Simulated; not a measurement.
# Hg3P2: competing structures

Method: DFT PBE, scalar-relativistic, plane waves, PAW. Settings: cutoff 420 eV, Γ-centred meshes spaced at most about 0.3 Å⁻¹, and about 0.25 Å⁻¹ or finer for metals (2π included), Gaussian smearing. No spin polarisation.

Energies over the elements count from the elements' standard structures at the same level, with no fitted energy shifts. The references include black phosphorus and crystalline Hg.

All energies are static (0 K, no zero-point motion). Only the structures computed here compete, so a lower one can exist. Weakly bound directions are ill-defined at this level, which has no dispersion term (R-3m, P4/mmm, P6/mmm), and this can change margins and order among such cells. Spin–orbit coupling, which can matter for Hg, is left out. Kohn–Sham gaps at this level usually fall short of measured ones. The missing spin–orbit coupling can work the other way here. The reference form of P is held partly by dispersion forces, which this level lacks.

Invented guesses were relaxed alike, and ends that match in structure were merged. ΔE counts from the first row. Coordination counts P atoms around Hg (those within 1.25 times the shortest such distance or 1.15 times the sum of covalent radii; a plus sign parts nearer from farther groups; the shortest distance is added where it is long for a bond; a slash parts the counts of unlike sites). The ends were matched against large subsets of the Crystallography Open Database and the Materials Project, so a missing match doesn't prove that a structure is unreported.

```
#                            reached from  type and space group  atoms  Å³/atom                        coordination  ΔE (meV/atom)  gap on mesh (eV)  in databases                                                checks
1  Ni3Se2 type (R32), changed on relaxing        R-3m (No. 166)      5     32.7                                Hg 2              0              1.81      no match  no imaginary mode at Γ (other wave vectors untested)
2                             random cell      P4/mmm (No. 123)      5     27.4                   Hg 2 from 3.5 Å/4            144              0.00      no match                                                     -
3                             random cell      P6/mmm (No. 191)      5     68.1                                Hg 2            296              0.00      no match                                                     -
4                      Zr3Cd2 type (Pmmm)         Pmmm (No. 47)      5     31.1  Hg 2/2+4 from 3.2 Å/4+8 from 4.2 Å            327              0.00      no match                                                     -
5                             random cell       Pm-3m (No. 221)      5     26.0                                Hg 2            604              0.00      no match                                                     -
```

The lowest: Space group R-3m (No. 166), trigonal, a = 7.237 Å, c = 10.798 Å. Hg has 2 P at 2.45 Å; P has 3 Hg at 2.45 Å. Its energy over the elements is +0.076 eV/atom. The separate elements lie lower, so it is unstable against them. An observed structure of this formula, if there is one, may be missing.

```
Hg P
1.0
     3.61873    2.08927    3.59922
    -3.61873    2.08927    3.59922
     0.00000   -4.17855    3.59922
Hg P
3 2
Cartesian
  1.8094 1.0446 1.7996
  -1.8094 1.0446 1.7996
  0.0000 -2.0893 1.7996
  0.0000 0.0000 3.0704
  0.0000 0.0000 7.7273
```

The second: Space group P4/mmm (No. 123), tetragonal, a = 3.864 Å, c = 9.179 Å. Around Hg on a site of symmetry 4mm lie 4 P at 2.76 Å, 1 Hg at 3.01 Å, 4 P at 3.78 Å, 4 Hg at 3.86 Å and 4 Hg at 4.12 Å; Hg on a site of symmetry 4/mmm has 2 P at 3.48 Å, 4 Hg at 3.86 Å and 8 Hg at 4.12 Å (long contacts); around P lie 1 P at 2.21 Å, 4 Hg at 2.76 Å and 1 Hg at 3.48 Å. Counting P atoms around Hg, the first has Hg 2 and the second has Hg 2 from 3.5 Å/4. The second holds P–P pairs (shortest 2.21 Å); in the first the shortest P–P distance is 4.31 Å. Shaken at random and relaxed again, row 1 came back. Cells without such a test can be saddle points. Some types were kept out of the candidates beforehand, so the set may lack a known form.
